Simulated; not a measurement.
Two states of EuPt2

```
CELL_PARAMETERS angstrom
-0.05606 4.24887 4.14411
3.75434 -0.03340 4.12146
3.79096 4.26284 -0.07003
ATOMIC_POSITIONS crystal
Pt 0.62223 0.62529 0.62936
Pt 0.13213 0.61975 0.60771
Pt 0.63191 0.63699 0.13379
Pt 0.62040 0.12066 0.62072
Eu 0.00771 0.02196 0.98979
Eu 0.23785 0.26404 0.25688
```

Level: PBE; 420 eV; 4×4×4 (shifted by 0.5, 0.5, 0 steps) mesh; cold occupations (width 0.1076 eV); the program, fixed geometry.

State A: Eu5 up, Eu6 up (collinear spin). State B: Eu5 up, Eu6 down (collinear spin).

Compare the two self-consistent states.

State A is lower by 10.6 meV an atom at zero smearing.

```csv
state,free energy (meV/atom),largest moment in a small sphere (μB),net moment (μB/cell),gap on mesh (eV),pressure (GPa),largest force (eV/Å)
A,0.0,6.76,13.80,metal,-11.4,0.54
B,10.9,6.70,0.01,metal,-11.4,0.54
```

Origin: a cell with some sites substituted, so it need not be a known compound. Caveats: the k mesh is coarse if the cell is a metal; atoms or cell far from equilibrium; f shells without a U or exact exchange are poorly placed.

Cost: of two timed runs behind this (inputs of 6 atoms), the shorter needed 56 s of wall time and the longer 3.3 min, on 2 threads (processor not recorded). The program was a development build.
